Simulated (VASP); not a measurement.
# MgO2 (I4/mcm) in VASP: Born charges and dielectric tensor with PBE

Aim: the Born charges and dielectric tensor of MgO2 with PBE.

Program: VASP 6.6.1. These are calculated values, not measurements. Logs are shortened: lines on timing, memory, paths and dates and some standing lists are left out, and cuts for length are marked.

## Step 1: The structure

It takes space group I4/mcm (No. 140, tetragonal). Conventional cell: a = 3.994 Å, b = 3.994 Å, c = 4.720 Å, α = 90.00°, β = 90.00°, γ = 90.00°. Around Mg (site symmetry 422) lie 8 O at 1.97 Å. O (site symmetry m2m) has 1 O at 1.41 Å as nearest neighbours.

The cell was built by a generator and needn't be a form met in nature.

## Step 2: Born charges and dielectric tensor, PBE

Contents of INCAR:

```
SYSTEM = MgO2
PREC     = Accurate       ! precision mode
ENCUT    = 520            ! plane-wave cutoff, eV
EDIFF    = 1E-8           ! SCF threshold, eV
ISMEAR   = 0              ! smearing method
SIGMA    = 0.02           ! smearing width, eV
LREAL    = .FALSE.        ! projectors in reciprocal space
LASPH    = .TRUE.         ! aspherical terms in the spheres
NELM     = 60             ! most SCF steps
ALGO     = Normal         ! electronic algorithm
ISIF     = 2              ! what is computed and relaxed
LWAVE    = .FALSE.        ! write WAVECAR
LCHARG   = .FALSE.        ! write CHGCAR
GGA      = PE             ! functional
LEPSILON = .TRUE.         ! dielectric tensor by DFPT
IBRION   = 8              ! ionic algorithm
NSW      = 1              ! ionic steps
KPAR     = 8
```

Contents of KPOINTS:

```
Automatic mesh
0
G
  16 16 16
  0 0 0
```

Contents of POSCAR:

```
MgO2                                    
1.0
   -1.9972481528      1.9972481528      2.3599095044
    1.9972481528     -1.9972481528      2.3599095044
    1.9972481528      1.9972481528     -2.3599095044
  Mg              O             
     2     4
Direct
     0.2500000000000000    0.2500000000000000    0.0000000000000000
     0.7500000000000000    0.7500000000000000    0.0000000000000000
     0.1246887810895316    0.6246887810895316    0.7493775621790633
     0.6246887810895316    0.8753112189104684    0.5000000000000000
     0.8753112189104684    0.3753112189104684    0.2506224378209296
     0.3753112189104684    0.1246887810895316    0.5000000000000000
```

Potentials or basis: VASP PAW PBE potentials, release 64 (Mg, O).

The run is started by

```console
$ cat potpaw_PBE.64/Mg/POTCAR potpaw_PBE.64/O/POTCAR > POTCAR
$ mpirun -np 8 vasp_std > vasp.out
```

OUTCAR:

```text
SYSTEM = MgO2
   PREC = Accurate
   ENCUT = 520
   EDIFF = 1E-8
   ISMEAR = 0
   LREAL = .FALSE.
   LASPH = .TRUE.
   NELM = 60
   ISIF = 2
   GGA = PE
   LEPSILON = .TRUE.
   IBRION = 8
   NSW = 1

 ion  position               nearest neighbor table
   1  0.250  0.250  0.000-   5 1.97   3 1.97   4 1.97   6 1.97   6 1.97   3 1.97   4 1.97   5 1.97
                             2 2.36   2 2.36   4 2.80   6 2.80   4 2.80   3 2.80   6 2.80   3 2.80
   2  0.750  0.750  0.000-   5 1.97   3 1.97   4 1.97   6 1.97   4 1.97   6 1.97   3 1.97   5 1.97
                             1 2.36   1 2.36   4 2.80   6 2.80   4 2.80   3 2.80   3 2.80   6 2.80
   3  0.125  0.625  0.749-   5 1.41   1 1.97   2 1.97   2 1.97   1 1.97   1 2.80   2 2.80   2 2.80
                             1 2.80
   4  0.625  0.875  0.500-   6 1.41   2 1.97   1 1.97   2 1.97   1 1.97   1 2.80   2 2.80   1 2.80
                             2 2.80
   5  0.875  0.375  0.251-   3 1.41   2 1.97   1 1.97   2 1.97   1 1.97   1 2.80   2 2.80   2 2.80
                             1 2.80
   6  0.375  0.125  0.500-   4 1.41   1 1.97   2 1.97   1 1.97   2 1.97   2 2.80   2 2.80   1 2.80
                             1 2.80

  LATTYP: Found a body centered tetragonal cell.
 ALAT       =     3.9944963056
 C/A-ratio  =     1.1815805167

  Lattice vectors:

 A1 = (  -1.9972481528,   1.9972481528,   2.3599095044)
 A2 = (   1.9972481528,  -1.9972481528,   2.3599095044)
 A3 = (   1.9972481528,   1.9972481528,  -2.3599095044)

Analysis of symmetry for initial positions (statically):
=====================================================================
 Subroutine PRICEL returns:
 Original cell was already a primitive cell.

 Routine SETGRP: Setting up the symmetry group for a
 body centered tetragonal supercell.

 Subroutine GETGRP returns: Found 16 space group operations
 (whereof  8 operations were pure point group operations)
 out of a pool of 16 trial point group operations.

The static configuration has the point symmetry C_4h.
 The point group associated with its full space group is D_4h.

Analysis of symmetry for dynamics (positions and initial velocities):
=====================================================================
 Subroutine PRICEL returns:
 Original cell was already a primitive cell.

 Routine SETGRP: Setting up the symmetry group for a
 body centered tetragonal supercell.

 Subroutine GETGRP returns: Found 16 space group operations
 (whereof  8 operations were pure point group operations)
 out of a pool of 16 trial point group operations.

The dynamic configuration has the point symmetry C_4h.
 The point group associated with its full space group is D_4h.

 Subroutine INISYM returns: Found 16 space group operations
[... 768 lines left out ...]
  y     0.00000     0.00000     0.00000     0.00000     0.00000     0.00000
  z     0.00000     0.00000     0.00000     0.00000     0.00000     0.00000

 PIEZOELECTRIC TENSOR (including local field effects)  for field in x, y, z        (C/m^2)
          XX          YY          ZZ          XY          YZ          ZX
  --------------------------------------------------------------------------------
  x     0.00000     0.00000     0.00000     0.00000     0.00000     0.00000
  y     0.00000     0.00000     0.00000     0.00000     0.00000     0.00000
  z     0.00000     0.00000     0.00000     0.00000     0.00000     0.00000

 BORN EFFECTIVE CHARGES (including local field effects) (in |e|, cummulative output)
 ---------------------------------------------------------------------------------
 ion    1
    1     2.03371     0.00000    -0.00000
    2     0.00000     2.03371     0.00000
    3    -0.00000    -0.00000     1.95307
 ion    2
    1     2.03371     0.00000    -0.00000
    2     0.00000     2.03371     0.00000
    3    -0.00000    -0.00000     1.95307
 ion    3
    1    -1.01685     0.17107    -0.00000
    2     0.17107    -1.01685     0.00000
    3     0.00000     0.00000    -0.97654
 ion    4
    1    -1.01685    -0.17107    -0.00000
    2    -0.17107    -1.01685     0.00000
    3     0.00000     0.00000    -0.97654
 ion    5
    1    -1.01685     0.17107    -0.00000
    2     0.17107    -1.01685     0.00000
    3     0.00000     0.00000    -0.97654
 ion    6
    1    -1.01685    -0.17107    -0.00000
    2    -0.17107    -1.01685     0.00000
    3     0.00000     0.00000    -0.97654

 INTERNAL STRAIN TENSOR FOR ION    6 for displacements in x,y,z  (eV/Angst):
          X           Y           Z          XY          YZ          ZX
  --------------------------------------------------------------------------------
  x   -11.72326    -3.95328     6.15939    14.08225     0.00000     0.00000
  y     3.95328    11.72326    -6.15939   -13.99594     0.00000     0.00000
  z     0.00000     0.00000     0.00000    -0.00000    -0.19293     0.37502

 SECOND DERIVATIVES (NOT SYMMETRIZED)
 ------------------------------------
               1X          1Y          1Z          2X          2Y          2Z          3X          3Y          3Z          4X          4Y          4Z          5X          5Y          5Z          6X          6Y          6Z
  1X   -19.203343    0.000000    0.000000    1.607457    0.000000   -0.000000    4.398972   -2.168481    3.982226    4.398972    2.168481    3.982226    4.398972   -2.168481   -3.982226    4.398972    2.168481   -3.982226
  1Y     0.000000  -19.203343    0.000000    0.000000    1.607457    0.000000   -2.168481    4.398972   -3.982226    2.168481    4.398972    3.982226   -2.168481    4.398972    3.982226    2.168481    4.398972   -3.982226
  1Z     0.000000    0.000000  -29.330727    0.000000   -0.000000   11.233386    3.539978   -3.539978    4.524335    3.539978    3.539978    4.524335   -3.539978    3.539978    4.524335   -3.539978   -3.539978    4.524335
  2X     1.607457    0.000000   -0.000000  -19.203343    0.000000    0.000000    4.398972   -2.168481   -3.982226    4.398972    2.168481   -3.982226    4.398972   -2.168481    3.982226    4.398972    2.168481    3.982226
  2Y     0.000000    1.607457    0.000000    0.000000  -19.203343    0.000000   -2.168481    4.398972    3.982226    2.168481    4.398972   -3.982226   -2.168481    4.398972   -3.982226    2.168481    4.398972    3.982226
  2Z     0.000000   -0.000000   11.233386    0.000000    0.000000  -29.330727   -3.539978    3.539978    4.524335   -3.539978   -3.539978    4.524335    3.539978   -3.539978    4.524335    3.539978    3.539978    4.524335
  3X     4.408379   -2.170983    3.538278    4.408379   -2.170983   -3.538278  -35.537617   -9.590956    0.000000    5.033239    2.397494   -0.000000   16.125016   13.933378    0.000000    5.562605   -2.397952   -0.000000
  3Y    -2.170983    4.408379   -3.538278   -2.170983    4.408379    3.538278   -9.590956  -35.537617   -0.000000   -2.397952    5.562605    0.000000   13.933378   16.125016   -0.000000    2.397494    5.033239    0.000000
  3Z     3.981710   -3.981710    4.534709   -3.981710    3.981710    4.534709   -0.000000   -0.000000  -17.782787    0.000000   -0.000000    2.072982    0.000000    0.000000    4.567404   -0.000000    0.000000    2.072982
  4X     4.408379    2.170983    3.538278    4.408379    2.170983   -3.538278    5.033239   -2.397494   -0.000000  -35.537617    9.590956    0.000000    5.562605    2.397952   -0.000000   16.125016  -13.933378    0.000000
  4Y     2.170983    4.408379    3.538278    2.170983    4.408379   -3.538278    2.397952    5.562605   -0.000000    9.590956  -35.537617    0.000000   -2.397494    5.033239   -0.000000  -13.933378   16.125016    0.000000
  4Z     3.981710    3.981710    4.534709   -3.981710   -3.981710    4.534709    0.000000    0.000000    2.072982   -0.000000    0.000000  -17.782787   -0.000000   -0.000000    2.072982    0.000000   -0.000000    4.567404
  5X     4.408379   -2.170983   -3.538278    4.408379   -2.170983    3.538278   16.125016   13.933378    0.000000    5.562605   -2.397952   -0.000000  -35.537617   -9.590956    0.000000    5.033239    2.397494   -0.000000
  5Y    -2.170983    4.408379    3.538278   -2.170983    4.408379   -3.538278   13.933378   16.125016   -0.000000    2.397494    5.033239    0.000000   -9.590956  -35.537617   -0.000000   -2.397952    5.562605    0.000000
  5Z    -3.981710    3.981710    4.534709    3.981710   -3.981710    4.534709    0.000000    0.000000    4.567404   -0.000000    0.000000    2.072982   -0.000000   -0.000000  -17.782787    0.000000   -0.000000    2.072982
  6X     4.408379    2.170983   -3.538278    4.408379    2.170983    3.538278    5.562605    2.397952   -0.000000   16.125016  -13.933378    0.000000    5.033239   -2.397494   -0.000000  -35.537617    9.590956    0.000000
  6Y     2.170983    4.408379   -3.538278    2.170983    4.408379    3.538278   -2.397494    5.033239   -0.000000  -13.933378   16.125016    0.000000    2.397952    5.562605   -0.000000    9.590956  -35.537617    0.000000
  6Z    -3.981710   -3.981710    4.534709    3.981710    3.981710    4.534709   -0.000000   -0.000000    2.072982    0.000000   -0.000000    4.567404    0.000000    0.000000    2.072982   -0.000000    0.000000  -17.782787

 Eigenvectors and eigenvalues of the dynamical matrix
 ----------------------------------------------------

   1 f  =   35.068763 THz   220.343535 2PiTHz 1169.768012 cm-1   145.032684 meV
             X         Y         Z           dx          dy          dz
      0.000000  0.000000  1.179955     0.000000    0.000000   -0.000000
      0.000000  0.000000  3.539864     0.000000   -0.000000   -0.000000
      2.495317  0.498069  0.000000    -0.353553   -0.353553    0.000000
      1.499179  0.498069  2.359910    -0.353553    0.353553    0.000000
     -0.498069  1.499179  2.359910     0.353553    0.353553    0.000000
      0.498069  1.499179  0.000000     0.353553   -0.353553    0.000000
[... 145 lines left out ...]
  18 f/i=    0.010156 THz     0.063813 2PiTHz    0.338775 cm-1     0.042003 meV
             X         Y         Z           dx          dy          dz
      0.000000  0.000000  1.179955     0.000000    0.000000   -0.464881
      0.000000  0.000000  3.539864     0.000000    0.000000   -0.464881
      2.495317  0.498069  0.000000     0.000000    0.000000   -0.376753
      1.499179  0.498069  2.359910     0.000000    0.000000   -0.376753
     -0.498069  1.499179  2.359910     0.000000    0.000000   -0.376753
      0.498069  1.499179  0.000000     0.000000    0.000000   -0.376753

--------------------------------------------------------------------------------------------------------

 MACROSCOPIC STATIC DIELECTRIC TENSOR IONIC CONTRIBUTION
 ------------------------------------------------------
           2.332741    -0.000000    -0.000000
          -0.000000     2.332741     0.000000
          -0.000000    -0.000000     2.024257
 ------------------------------------------------------

 ELASTIC MODULI CONTR FROM IONIC RELAXATION (kBar)
 Direction    XX          YY          ZZ          XY          YZ          ZX
 --------------------------------------------------------------------------------
 XX        -457.8967   -140.8036    235.2323     -0.0000     -0.0000     -0.0000
 YY        -140.8036   -457.8967    235.2323      0.0000     -0.0000     -0.0000
 ZZ         235.2323    235.2323   -184.8479      0.0000      0.0000      0.0000
 XY           0.0000      0.0000     -0.0000   -833.3363     -0.0000     -0.0000
 YZ          -0.0000     -0.0000      0.0000     -0.0000     -1.5607      0.0000
 ZX          -0.0000     -0.0000      0.0000     -0.0000      0.0000     -3.7853
 --------------------------------------------------------------------------------

 PIEZOELECTRIC TENSOR IONIC CONTR  for field in x, y, z        (C/m^2)
          XX          YY          ZZ          XY          YZ          ZX
  --------------------------------------------------------------------------------
  x    -0.00000    -0.00000     0.00000     0.00000    -0.00000    -0.00000
  y    -0.00000     0.00000     0.00000     0.00000     0.00000    -0.00000
  z    -0.00000     0.00000     0.00000     0.00000     0.00000     0.00000
```

It took 6.6 min on 8 MPI ranks of Intel Xeon 6975P-C (Granite Rapids), shared host; peak memory 1.6 GiB.

Results:

| Quantity | Value |
| --- | --- |
| Band gap on the k mesh | 3.72 eV, indirect (least direct gap 4.72 eV) |
| Electronic dielectric tensor (diagonal) | 3.57, 3.57, 2.71 |
| Born charges (mean of the diagonal) | Mg +2.01; O -1.00 e |
| Highest phonon frequency at Γ, LO-TO splitting left out | 1170 cm⁻¹ |

Levels at points of the mesh, in eV from the valence-band top:
```
           k point  band 12  band 13  band 14  band 15  band 16  band 17
(0.00, 0.00, 0.00)    -3.91    -3.91    -0.53     5.16     5.16     8.40
(0.50, 0.00, 0.00)    -2.86    -2.39    -2.39     3.84     3.84    11.18
(0.50, 0.50, 0.00)    -2.88    -2.60    -1.63     4.47     4.89    10.76
(0.50, 0.50, 0.50)    -1.67    -1.67     0.00     4.93     4.93    12.32
```

Phonon frequencies in cm⁻¹ (negative: imaginary):
```csv
q point,frequencies
"(0.000, 0.000, 0.000)",0 0 0 367 367 483 538 538 543 597 692 692 742 753 753 792 1090 1170
```

Electronic dielectric tensor:
```
3.57 0.00 0.00
0.00 3.57 0.00
0.00 0.00 2.71
```

Born effective charge tensors (e):
atom 1, Mg
```
2.03 0.00 0.00
0.00 2.03 0.00
0.00 0.00 1.95
```
atom 2, Mg
```
2.03 0.00 0.00
0.00 2.03 0.00
0.00 0.00 1.95
```
atom 3, O
```
-1.02  0.17  0.00
 0.17 -1.02  0.00
 0.00  0.00 -0.98
```
atom 4, O
```
-1.02 -0.17  0.00
-0.17 -1.02  0.00
 0.00  0.00 -0.98
```
atom 5, O
```
-1.02  0.17  0.00
 0.17 -1.02  0.00
 0.00  0.00 -0.98
```
atom 6, O
```
-1.02 -0.17  0.00
-0.17 -1.02  0.00
 0.00  0.00 -0.98
```

A k mesh can miss the band edges. PBE gaps usually lie below the measured ones, often by a third to a half.
